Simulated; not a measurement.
The elements of this relaxed trial crystal are hidden behind letters.

```
lattice vectors (Å)
   6.4320   -3.7015    0.0000
   6.4320    3.7015    0.0000
   0.0000    0.0000    5.3064
fractional positions
X 0.0000 0.0000 0.0000
X 0.0000 0.0000 0.5000
X 0.3471 0.3471 0.5000
X 0.3471 0.3471 0.0000
X 0.6845 0.3155 0.7500
X 0.3155 0.6845 0.2500
X 0.6529 0.6529 0.0000
X 0.6529 0.6529 0.5000
Z 0.0352 0.3328 0.7500
Z 0.6672 0.9648 0.7500
Z 0.3107 0.6893 0.7500
Z 0.9648 0.6672 0.2500
Z 0.3328 0.0352 0.2500
Z 0.6893 0.3107 0.2500
```

Method: DFT PBE, scalar-relativistic, plane waves, PAW. The final run on the 14-atom cell used 420 eV, a Γ-centred 6×6×6 mesh, 0.10 eV smearing and no spin polarisation.

```
Space group                               : Cmcm (No. 63)
Conventional cell                         : a = 12.864 Å, b = 7.403 Å, c = 5.306 Å
Volume per atom                           : 18.05 Å³
Density                                   : 8.02 g/cm³
Energy over the elements                  : +0.02 eV/atom
Gap on the 6×6×6 mesh of the 14-atom cell : 0 eV (a metal)
```

Energies are uncorrected and count from the elements' standard states at the same level.

Task: X is a d-block element of period 4 and Z is a p-block element of period 5. Which elements are they?

Result: X = Cu, Z = Sn, so the formula is Cu4Sn3. Density times volume gives a mean mass of 8.02 × 18.05/1.6605 = 87.2 u per atom, and this set has 87.2 u. Among the elements that the hints allow, noble gases aside, only these give it. Cu on a site of symmetry 2/m is surrounded by 4 Cu at 2.65–2.69 Å, 2 Sn at 2.66 Å and 4 Sn at 2.93 Å; Cu on a site of symmetry 2 has 4 Cu at 2.65–2.74 Å, 4 Sn at 2.72–2.75 Å and 2 Sn at 2.95 Å; around Sn on a site of symmetry m lie 3 Cu at 2.67–2.72 Å and 4 Cu at 2.93–2.95 Å; 2 more sites not described.

A later test with randomly moved atoms came back to the same energy, though modes that don't fit the test's cell weren't probed.

Timing: of two of the runs behind this (PBE cell relaxation; inputs of 14 atoms), the shorter took 61 s of wall time and the longer 6.7 min, on one thread of Intel Xeon 6975P-C (Granite Rapids). Launch command: `dft run input.yaml --threads 1 --pin off --max-ram 2560MiB --backend cpu --events-out ev --progress --plain --runs-dir out`. The hosts were shared, so the times are rough. The program was a development build.
